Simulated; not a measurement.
**Mn, bcc: geometry optimisation**

These are results of DFT, RPBE, plane waves (420 eV) with PAW, scalar-relativistic, not measurements. (PAW data from PBE, frozen cores regenerated.)

k-point mesh 15×15×15, Fermi-Dirac smearing 0.1 eV, no spin polarisation. Cell and atoms relax.

Starting structure:

```
CELL_PARAMETERS angstrom
-1.43214 1.43214 1.43214
1.43214 -1.43214 1.43214
1.43214 1.43214 -1.43214
ATOMIC_POSITIONS crystal
Mn 0.00000 0.00000 0.00000
```

Question: What cell does the relaxation end in?

Answer: Im-3m with a = 2.804 Å; 11.03 Å³ per atom against 11.75 at the start (-6.2 %).

Question: How much energy does the relaxation gain?

Answer: 34.0 meV per atom.

Spin polarisation is off here; a magnetic state may lie lower.

The RPBE relaxation behind this took 5.5 s on 2 threads (processor not recorded). The program was a development build.
